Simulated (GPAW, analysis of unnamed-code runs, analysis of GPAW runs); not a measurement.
# Reproducing a measured charge-transition level: Sb on a Ga site in GaAs (GPAW), part 2 of 4

Subject: Sb on a Ga site in GaAs. Wanted: its charge-transition level, in one set-up (PBE, plane waves 300 eV, 32-site cell, PBE lattice, k: the single point 1/4 1/4 1/4 then 2x2x2 shifted, dielectric constants 10.9 and 12.9 (handbook)). The model is a cell of 32 host atoms with 1 Ga taken out and 1 Sb put in. The level is the Fermi energy at which two charge states have equal formation energy, after a correction for the images of the charge. This set-up takes another basis size than the usual one.

GPAW 26.7.0; PBE, plane waves 300 eV, 32-site cell, PBE lattice, k: the single point 1/4 1/4 1/4 then 2x2x2 shifted, dielectric constants 10.9 and 12.9 (handbook).

So far: The starting structure; Relaxation, charge +1.

## Step 2: Relaxation, charge +1 (continued)

Level of this step: GPAW plane-wave PAW DFT, PBE; relaxation of all atoms of a defect supercell (GPAW).

Relaxation path:

| step | energy less that of the first step (eV) |
| --- | --- |
| 0 | 0.0000 |
| 1 | -0.3833 |
| 2 | -1.1028 |
| 3 | -1.1499 |
| 4 | -1.2001 |
| 5 | -1.2365 |
| 6 | -1.2498 |
| 7 | -1.2535 |
| 8 | -1.2559 |
| 9 | -1.2578 |
| 10 | -1.2592 |
| 11 | -1.2600 |
| 12 | -1.2608 |
| 13 | -1.2620 |
| 14 | -1.2629 |
| 15 | -1.2634 |
| 16 | -1.2635 |
| 17 | -1.2636 |

The atoms that moved most (Å):

| atom | dx | dy | dz | length |
| --- | --- | --- | --- | --- |
| As19 | 0.130 | -0.149 | 0.141 | 0.243 |
| As28 | 0.123 | 0.124 | -0.157 | 0.235 |
| As23 | -0.104 | 0.137 | 0.077 | 0.188 |
| As22 | -0.115 | -0.126 | -0.065 | 0.182 |
| Ga6 | 0.064 | -0.065 | -0.071 | 0.116 |
| Ga9 | 0.032 | 0.085 | 0.018 | 0.092 |
| Ga2 | -0.034 | 0.012 | 0.084 | 0.091 |
| Ga4 | 0.075 | 0.028 | 0.006 | 0.080 |

Final coordinates:

```xyz
32
Lattice="-5.7666 5.7666 -5.7666 5.7666 5.7666 5.7666 5.7666 -5.7666 -5.7666" Properties=species:S:1:pos:R:3 pbc="T T T"
Ga   -0.0362   -0.0476    0.0216
Ga    5.7285   -2.9049   -2.8363
Ga    5.8178   -0.0453   -0.0177
Ga    5.8117    2.8993    2.9274
Ga    2.8884   -2.8861   -5.7639
Ga    2.9122   -0.0487   -2.9231
Sb    2.8834    2.8824   -0.0007
Ga    2.9093    5.8086    2.9336
Ga    0.0523    0.0393   -5.7443
Ga   -0.0420    2.8968   -2.9272
Ga   -0.0372    5.8061   -0.0143
Ga    5.8138    2.8620   -2.9271
Ga   -2.8810    2.8781   -5.7663
Ga   -2.8934    5.7200   -2.8374
Ga    2.8840    2.8814   -5.7613
Ga    2.8716    5.8094   -2.9230
As    4.3360   -4.3106   -4.3405
As    4.3148   -1.4418   -1.4195
As    4.4398    1.3289    1.5512
As    4.3121    4.3046    4.3260
As    1.4441   -1.4618   -4.3369
As    1.3332    1.3237   -1.5555
As    1.3350    4.4363    1.5611
As    7.2081    1.4584   -1.4232
As   -1.4551    1.4315   -4.3420
As   -1.4300    4.3048   -1.4211
As    4.3123    1.4553   -4.3188
As    4.4438    4.4344   -1.5513
As   -4.3010    4.3263   -4.3392
As    1.4649    1.4554   -7.2108
As    1.4623    4.3077   -4.3141
As    1.4600    7.2004   -1.4242
```

Neighbours of Sb7 at the end:

| atom | distance (Å) |
| --- | --- |
| As19 | 2.692 |
| As28 | 2.692 |
| As22 | 2.693 |
| As23 | 2.693 |
| Ga11 | 4.133 |
| Ga16 | 4.136 |
| Ga1 | 4.136 |
| Ga10 | 4.138 |
| Ga2 | 4.138 |
| Ga6 | 4.139 |
| Ga4 | 4.141 |
| Ga12 | 4.141 |
| Ga14 | 4.143 |
| Ga9 | 4.143 |
| Ga8 | 4.144 |
| Ga3 | 4.145 |

This step gave:

```
total moment : 1.0000 μB
```

First to last step the energy falls by 1.264 eV; the largest move, 0.24 Å, is that of As19. Judged within 0.08 Å, the space group went from P1 to I-43m.

## Step 3: Single point, charge +1

The relaxed structure is kept, and the final numbers are taken at the final level and k-points.

This step: GPAW plane-wave PAW DFT, PBE; single point of a defect supercell.

run.py

```python
import numpy as np
from ase.io import read, write
from ase.parallel import parprint, world
from gpaw import GPAW, PW

atoms = read('POSCAR')
magmoms = np.zeros(len(atoms))
magmoms[[6, 21, 27, 18]] = 1 / 4
atoms.set_initial_magnetic_moments(magmoms)
calc = GPAW(mode=PW(300),
            xc='PBE',
            kpts={'size': (2, 2, 2), 'gamma': False},
            charge=1,
            occupations={'name': 'fermi-dirac', 'width': 0.01, 'fixmagmom': True},
            nbands=78,
            convergence={'density': 1e-05, 'bands': 75},
            maxiter=150,
            symmetry={'point_group': False},
            txt='gpaw.txt')
atoms.calc = calc
energy = atoms.get_potential_energy()
forces = atoms.get_forces()
parprint(f'Energy: {energy:.6f} eV, largest force {np.linalg.norm(forces, axis=1).max():.4f} eV/A')
calc.write('gs.gpw')
write('final.xyz', atoms)
parprint('Moments:', atoms.get_magnetic_moments().round(3))
for s in range(calc.get_number_of_spins()):
    parprint('Levels (eV), spin', s, calc.get_eigenvalues(kpt=0, spin=s)[-16:].round(3))
field = calc.get_electrostatic_potential()
if world.rank == 0:
    np.save('potential.npy', field)
field = calc.get_pseudo_density()
if world.rank == 0:
    np.save('density.npy', field)
field = calc.get_pseudo_density(spin=0) - calc.get_pseudo_density(spin=1)
if world.rank == 0:
    np.save('spin.npy', field)
```

POSCAR

```
Ga Sb Ga As
 1.0000000000000000
    -5.7666441573936318    5.7666441573936389   -5.7666441573936309
     5.7666441573936371    5.7666441573936247    5.7666441573936131
     5.7666441573936513   -5.7666441573936247   -5.7666441573936247
 Ga  Sb  Ga  As 
   6   1   9  16
Direct
 -0.0060009000131613 -0.0072669032207009 -0.0050124195651885
 -0.0059473393994721  0.2448176290173721  0.7426168796126178
[... 1 atom line left out ...]
 -0.0024339259744349  0.7552965791058242  0.2500838409026786
[... 1 atom line left out ...]
  0.2492244251203404  0.2482804575628789  0.5059529624797751
  0.2499868217378536  0.4999298164260230  0.2500714264033541
[... 2 atom lines left out ...]
  0.5049747332278861  0.2475270202288919  0.2501582221178704
  0.5046600181266127  0.5001947764197906 -0.0019875146943670
[... 4 atom lines left out ...]
  0.7571533999374456  0.7526934004476161  0.5024238466813064
[... 2 atom lines left out ...]
 -0.0192744422867664  0.5001741569751436  0.2504564423570701
[... 2 atom lines left out ...]
  0.2496387059281717  0.2303669255015064  0.2504695019456190
  0.2492887536951360  0.5004044347526098 -0.0196033224722330
[... 4 atom lines left out ...]
  0.5189974451887617  0.7697926452265013  0.5198105732181688
[... 3 atom lines left out ...]
  0.7478012284616222  0.7509103313489598  0.2500778044629315
```

Started as:

```sh
$ OMP_NUM_THREADS=1 mpirun -n 4 gpaw python run.py > stdout
```

The program printed:

```text
__  _  _
 | _ |_)|_||  |
 |__||  | ||/\| - 26.7.0

Input parameters:
  mode=PW(ecut=300.0),
  charge=1,
  convergence={'density': 1e-05, 'bands': 75},
  kpts=MonkhorstPack(size=(2, 2, 2), gamma=False),
  maxiter=150,
  nbands=78,
  occupations=Occupations(name='fermi-dirac', width=0.01, fixmagmom=True),
  symmetry=Symmetry(point_group=False),
  xc=XC(name='PBE')

Diagonalizing LCAO Hamiltonian
Converting LCAO to pw mode

                               Ga As

                                     Ga
                           As
                        Ga
                             As As
                             Sb
                 Ga As         Ga As
                    Ga             Ga  As
                      Ga As          Ga
             As            As As
                            Ga
                  As            As
               Ga            Ga  Ga
                       As
                     Ga
                         As As
                          Ga

Atoms  # Å, Bohr magnetons
|    | symbol |         x |         y |         z |    initial magnetic moments |
|----|--------|-----------|-----------|-----------|-----------------------------|
|  0 |     Ga | -0.036205 | -0.047606 |  0.021604 | ( 0.0000,  0.0000,  0.0000) |
|  1 |     Ga |  5.728480 | -2.904927 | -2.836335 | ( 0.0000,  0.0000,  0.0000) |
|  2 |     Ga |  5.817814 | -0.045304 | -0.017709 | ( 0.0000,  0.0000,  0.0000) |
|  3 |     Ga |  5.811707 |  2.899347 |  2.927418 | ( 0.0000,  0.0000,  0.0000) |
|  4 |     Ga |  2.888439 | -2.886128 | -5.763925 | ( 0.0000,  0.0000,  0.0000) |
|  5 |     Ga |  2.912207 | -0.048717 | -2.923094 | ( 0.0000,  0.0000,  0.0000) |
|  6 |     Sb |  2.883405 |  2.882429 | -0.000741 | ( 0.0000,  0.0000,  0.2500) |
|  7 |     Ga |  2.909258 |  5.808626 |  2.933603 | ( 0.0000,  0.0000,  0.0000) |
|  8 |     Ga |  0.052274 |  0.039251 | -5.744342 | ( 0.0000,  0.0000,  0.0000) |
|  9 |     Ga | -0.042036 |  2.896836 | -2.927183 | ( 0.0000,  0.0000,  0.0000) |
| 10 |     Ga | -0.037211 |  5.806101 | -0.014288 | ( 0.0000,  0.0000,  0.0000) |
| 11 |     Ga |  5.813752 |  2.861988 | -2.927087 | ( 0.0000,  0.0000,  0.0000) |
| 12 |     Ga | -2.881003 |  2.878140 | -5.766290 | ( 0.0000,  0.0000,  0.0000) |
| 13 |     Ga | -2.893386 |  5.720046 | -2.837354 | ( 0.0000,  0.0000,  0.0000) |
| 14 |     Ga |  2.884002 |  2.881418 | -5.761332 | ( 0.0000,  0.0000,  0.0000) |
| 15 |     Ga |  2.871580 |  5.809450 | -2.923019 | ( 0.0000,  0.0000,  0.0000) |
| 16 |     As |  4.336000 | -4.310582 | -4.340512 | ( 0.0000,  0.0000,  0.0000) |
| 17 |     As |  4.314835 | -1.441840 | -1.419525 | ( 0.0000,  0.0000,  0.0000) |
| 18 |     As |  4.439768 |  1.328884 |  1.551182 | ( 0.0000,  0.0000,  0.2500) |
| 19 |     As |  4.312140 |  4.304616 |  4.326046 | ( 0.0000,  0.0000,  0.0000) |
| 20 |     As |  1.444125 | -1.461790 | -4.336880 | ( 0.0000,  0.0000,  0.0000) |
| 21 |     As |  1.333235 |  1.323653 | -1.555502 | ( 0.0000,  0.0000,  0.2500) |
| 22 |     As |  1.335049 |  4.436259 |  1.561140 | ( 0.0000,  0.0000,  0.0000) |
| 23 |     As |  7.208108 |  1.458416 | -1.423150 | ( 0.0000,  0.0000,  0.0000) |
| 24 |     As | -1.455104 |  1.431543 | -4.342048 | ( 0.0000,  0.0000,  0.0000) |
| 25 |     As | -1.430033 |  4.304763 | -1.421072 | ( 0.0000,  0.0000,  0.0000) |
| 26 |     As |  4.312281 |  1.455345 | -4.318777 | ( 0.0000,  0.0000,  0.0000) |
| 27 |     As |  4.443809 |  4.434431 | -1.551316 | ( 0.0000,  0.0000,  0.2500) |
| 28 |     As | -4.301015 |  4.326345 | -4.339163 | ( 0.0000,  0.0000,  0.0000) |
| 29 |     As |  1.464906 |  1.455410 | -7.210798 | ( 0.0000,  0.0000,  0.0000) |
| 30 |     As |  1.462260 |  4.307740 | -4.314065 | ( 0.0000,  0.0000,  0.0000) |
| 31 |     As |  1.460039 |  7.200427 | -1.424181 | ( 0.0000,  0.0000,  0.0000) |

Unit cell  # Å
| periodic |         x |         y |         z |  lengths |     angles |
|----------|-----------|-----------|-----------|----------|------------|
|      yes | -5.766644 |  5.766644 | -5.766644 | 9.988121 | 109.471221 |
|      yes |  5.766644 |  5.766644 |  5.766644 | 9.988121 | 109.471221 |
|      yes |  5.766644 | -5.766644 | -5.766644 | 9.988121 | 109.471221 |

Number of symmetries: 1
Symmetry operations  # r_c * U_cc + t_c -> r_c
|   | kind |            matrix            |
|---|------|------------------------------|
| 0 |  E   |  1, 0, 0,  0, 1, 0,  0, 0, 1 |

BZ-sampling:
  Number of BZ points: 8
  Number of IBZ points: 4

  Monkhorst-Pack size: [2, 2, 2]
  Monkhorst-Pack shift: [0, 0, 0]

K-points  # in reciprocal-cell coordinates
|   |                                coordinates |     weight |
|---|--------------------------------------------|------------|
| 0 | (  0.25000000,  -0.25000000,  -0.25000000) | 0.25000000 |
| 1 | (  0.25000000,  -0.25000000,   0.25000000) | 0.25000000 |
| 2 | (  0.25000000,   0.25000000,  -0.25000000) | 0.25000000 |
| 3 | (  0.25000000,   0.25000000,   0.25000000) | 0.25000000 |

Plane wave coefficients: 9092
Cutoff: 300.0 eV

Spin-components: 2 (collinear spins)
Bands:           78
Projectors:      161
Spin-degeneracy: 1
Datatype:        complex128

Density:
  Valence electrons: 140.0
  Components: 2
  Grid points: [40 40 40]
  Charge: 1.0  # |e|

[...]
|    p |        |      22.016 |    1.058 |
    |    d |        |       0.000 |    1.058 |

    Using partial waves for As as LCAO basis

Reference energy: -1953599.208784  # eV

eigensolver:
  PPCG
  Converge bands: 75
  niter=2

density mixing:
  MSR1-Mixer
  Pratt-step length: 0.05
  Maximum mixing coefficient: 0.75
  Old densities: 10
  SVD Regularization: 0.005
  Good broyden scale: 1.0
  Trust region scale: 1.0
  Backstep threshold: 4.0
  History deletion threshold: 6.0
  Fourier metric: weight=20.0, sigma=0.015

occupation numbers:
  Fixed magnetic moment: 1.000
  Fermi-Dirac:
    width: 0.0100  # eV

poisson solver:
  ecut: 2400.0  # eV
  uniform background charge: 1.0  # electrons

xc functional:
  name: PBE with 2 nearest neighbor stencil

convergence criteria:
- Maximum integral of absolute [dens]ity change: 1e-05 electrons / valence electron
- Maximum [total energy] change in last 3 cyles: 0.0005 eV / valence electron
- Maximum integral of absolute [eigenst]ate change: 4e-08 eV^2 / valence electron
maximum number of iterations: 150

SCF iterations
|iter     | |      energy | eigst |  dens |  magmom |
|---------|-|-------------|-------|-------|---------|
|iter:   1| | -137.712001 | +0.05 |       |  +0.9981|
|iter:   2| | -137.365100 | -1.33 | -0.90 |  +0.9982|
|iter:   3| | -136.123438 | -1.34 | -0.94 |  +0.9994|
|iter:   4| | -136.101888 | -1.04 | -1.45 |  +0.9999|
|iter:   5| | -136.034113 | -1.92 | -1.95 |  +0.9999|
|iter:   6| | -136.037247c| -2.42 | -2.28 |  +1.0000|
|iter:   7| | -136.037153c| -2.65 | -2.84 |  +1.0000|
|iter:   8| | -136.037244c| -2.76 | -3.13 |  +1.0000|
|iter:   9| | -136.037245c| -2.88 | -3.46 |  +1.0000|
|iter:  10| | -136.037246c| -3.02 | -3.76 |  +1.0000|
|iter:  11| | -136.037249c| -3.23 | -4.12 |  +1.0000|
|iter:  12| | -136.037250c| -3.41 | -4.51 |  +1.0000|
|iter:  13| | -136.037250c| -3.64 | -4.80 |  +1.0000|
|iter:  14| | -136.037250c| -3.84 | -5.08c|  +1.0000|
|iter:  15| | -136.037250c| -4.08 | -5.56c|  +1.0000|
|iter:  16| | -136.037250c| -4.31 | -5.82c|  +1.0000|
|iter:  17| | -136.037250c| -4.51 | -6.13c|  +1.0000|
|iter:  18| | -136.037250c| -4.69 | -6.38c|  +1.0000|
|iter:  19| | -136.037250c| -4.90 | -6.71c|  +1.0000|
|iter:  20| | -136.037250c| -5.10 | -6.84c|  +1.0000|
|iter:  21| | -136.037250c| -5.30 | -7.21c|  +1.0000|
|iter:  22| | -136.037250c| -5.49 | -7.41c|  +1.0000|
|iter:  23| | -136.037250c| -5.68 | -7.62c|  +1.0000|
[...]
|iter:  30| | -136.037250c| -6.47 | -9.05c|  +1.0000|
|iter:  31| | -136.037250c| -6.57 | -9.30c|  +1.0000|
|iter:  32| | -136.037250c| -6.64 | -9.42c|  +1.0000|
|iter:  33| | -136.037250c| -6.74 | -9.59c|  +1.0000|
|iter:  34| | -136.037250c| -6.83 | -9.83c|  +1.0000|
|iter:  35| | -136.037250c| -6.92 |-10.01c|  +1.0000|
|iter:  36| | -136.037250c| -7.00 |-10.11c|  +1.0000|
|iter:  37| | -136.037250c| -7.11 |-10.31c|  +1.0000|
|iter:  38| | -136.037250c| -7.17 |-10.21c|  +1.0000|
|iter:  39| | -136.037250c| -7.29 |-10.25c|  +1.0000|
|iter:  40| | -136.037250c| -7.37 |-10.46c|  +1.0000|
|iter:  41| | -136.037250c| -7.45c|-10.55c|  +1.0000|

Converged in 41 steps
Energy contributions relative to reference atoms: (reference = -1953599.208784)

Energy contributions:
  Kinetic:         310.714139
  Coulomb:        -291.096266
  Zero:              0.259610
  External:          0.000000
  Xc:             -155.914733
  Entropy:          -0.000000
  Spinorbit:         0.000000
  ----------------------------
  Free energy:    -136.037250
  Extrapolated:   -136.037250

dipole moment: (4.013318, 2.274759, -184.203113)  # |e|*Ang

Total magnetic moment: (0.000000, 0.000000, 1.000000)

Local magnetic moments
|        x |        y |        z |
|----------|----------|----------|
| 0.000000 | 0.000000 | 0.001193 |  # Ga   0
| 0.000000 | 0.000000 | 0.001224 |  # Ga   1
| 0.000000 | 0.000000 | 0.001253 |  # Ga   2
| 0.000000 | 0.000000 | 0.001235 |  # Ga   3
| 0.000000 | 0.000000 | 0.009382 |  # Ga   4
| 0.000000 | 0.000000 | 0.001232 |  # Ga   5
| 0.000000 | 0.000000 | 0.076911 |  # Sb   6
| 0.000000 | 0.000000 | 0.001268 |  # Ga   7
| 0.000000 | 0.000000 | 0.001250 |  # Ga   8
| 0.000000 | 0.000000 | 0.001175 |  # Ga   9
[...]
Fermi levels: 5.499, 4.720
Eigenvalues  # (at kpt = [0.250, -0.250, -0.250])
| band index |      eig [eV] | occ [0-1] |      eig [eV] | occ [0-1] |
|------------|---------------|-----------|---------------|-----------|
|          0 |       -24.664 |     1.000 |       -24.628 |     1.000 |
|        ... |               |           |               |           |
|         62 |         3.295 |     1.000 |         3.304 |     1.000 |
|         63 |         3.312 |     1.000 |         3.334 |     1.000 |
|         64 |         3.331 |     1.000 |         3.355 |     1.000 |
|         65 |         3.332 |     1.000 |         3.356 |     1.000 |
|         66 |         3.432 |     1.000 |         3.455 |     1.000 |
|         67 |         3.826 |     1.000 |         3.848 |     1.000 |
|         68 |         3.826 |     1.000 |         3.849 |     1.000 |
|         69 |         5.299 |     1.000 |         5.486 |     0.000 |
|         70 |         5.857 |     0.000 |         5.911 |     0.000 |
|         71 |         6.311 |     0.000 |         6.335 |     0.000 |
|         72 |         6.387 |     0.000 |         6.414 |     0.000 |
|         73 |         6.390 |     0.000 |         6.417 |     0.000 |
|         74 |         6.548 |     0.000 |         6.578 |     0.000 |
|         75 |         6.714 |     0.000 |         6.751 |     0.000 |
|         76 |         6.721 |     0.000 |         6.786 |     0.000 |
|         77 |         6.731 |     0.000 |         6.794 |     0.000 |

Gap: 0.210 eV
Transition (v -> c):
  (s=1, k=1, n=69, [0.25, -0.25, 0.25]) -> (s=0, k=3, n=70, [0.25, 0.25, 0.25])
Direct/indirect transitions are different
Direct gap: 0.371 eV
Transition at: (s=1->0, k=0, n=69, [0.25, -0.25, -0.25])

Forces  # eV/Ang
|        x |        y |        z |
|----------|----------|----------|
[...]
|  0.08626 |  0.08812 | -0.08188 |  # As  27
| -0.03211 | -0.02533 |  0.03538 |  # As  28
| -0.03419 | -0.03715 |  0.02484 |  # As  29
| -0.02981 |  0.02487 | -0.03540 |  # As  30
| -0.02470 |  0.02730 | -0.03022 |  # As  31

# Writing to gs.gpw (mode='')
```

Read from the output:

| Property | Result |
| --- | --- |
| total moment | 1.000 μB |

[end of part 2 of 4]

[Logs are printed without paths, hosts, clocks, repeated set-up lines and the standing remarks that a program may print on its own settings, such as how far it seeks lower states.]

[Hosts, paths, dates, database ids (printed as entryN), source tags and the programs' standing remarks are cut or masked in the printed files.]

[For some hosts the program warned that the k-mesh of the response run may be too coarse for force constants and the static dielectric constant; such warnings are not shown here.]
